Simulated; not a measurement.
The calculation used DFT PBE, scalar-relativistic, plane waves, PAW. All cells share a 420 eV cutoff and Γ-centred k meshes spaced at most about 0.3 Å⁻¹ (about 0.25 or finer for metals, 2π included). No spin polarisation.

All energies are static (0 K, no zero-point motion).

Two forms of AlRu were relaxed alike.

A.

```yaml
crystal:
  lattice:
    - [2.87696, 0.00000, 0.00000]
    - [-1.43848, 2.49152, 0.00000]
    - [0.00000, 0.00000, 7.90951]
  atoms:
    - { symbol: Al, position: [0.00000, 0.00000, 0.00000] }
    - { symbol: Al, position: [0.00000, 0.00000, 0.50000] }
    - { symbol: Ru, position: [0.33333, 0.66667, 0.25000] }
    - { symbol: Ru, position: [0.66667, 0.33333, 0.75000] }
```

B.

```yaml
crystal:
  lattice:
    - [3.00344, 0.00000, 0.00000]
    - [0.00000, 3.00344, 0.00000]
    - [0.00000, 0.00000, 3.00344]
  atoms:
    - { symbol: Al, position: [0.00000, 0.00000, 0.00000] }
    - { symbol: Ru, position: [0.50000, 0.50000, 0.50000] }
```

Problem. Which form is favoured at zero pressure, and by what margin per atom?

Solution. B is lower, by 272 meV/atom. A has Al and Ru ordered on dhcp sites, space group P6_3/mmc (No. 194), 14.2 Å³/atom and no gap on its mesh; B has the caesium chloride type, space group Pm-3m (No. 221), 13.5 Å³/atom and no gap. Counting all near atoms (those within 1.25 times the shortest distance at each site; a plus sign parts nearer from farther groups), A has Al 6+6, Ru 6+6 and B has Al 8+6, Ru 8+6. The denser one is the lower, and pressure would at first widen the difference. In A, around Al lie 6 Ru at 2.58 Å and 6 Al at 2.88 Å; around Ru lie 6 Al at 2.58 Å and 6 Ru at 2.88 Å. In B, Al is surrounded by 8 Ru at 2.60 Å and 6 Al at 3.00 Å; Ru has 8 Al at 2.60 Å and 6 Ru at 3.00 Å. Origin: A, invented; B, reached from a cell as deposited in COD, among other starts. Shaken at random and relaxed again, B came back. Checks on B: no imaginary mode at Γ (other wave vectors untested).

Cells without such a test can be saddle points.

The preference for B may well come from how the two packings distribute unlike neighbours. Each atom in the caesium chloride arrangement has 8 partners of the other element, against 6 in A, at almost the same distance, while the like-atom contacts lengthen from 2.88 to 3.00 Å. Bonding in transition-metal aluminides rests largely on mixing of the metal d states with Al s and p states, so the extra Al–Ru contacts probably outweigh their slight lengthening. B is also the denser form although A is built on close-packed sites; A is far from ideal close packing, with like atoms at 2.88 Å against 2.58 Å for Al–Ru.

The result agrees with the known caesium chloride structure of RuAl, and the margin is large enough that zero-point motion is unlikely to reverse the order. The absence of a gap is compatible with the pseudogap near the Fermi level expected from d–p hybridisation in this compound, but doesn't demonstrate it. Stability against separation into the elements or other Al–Ru compounds remains a separate question.
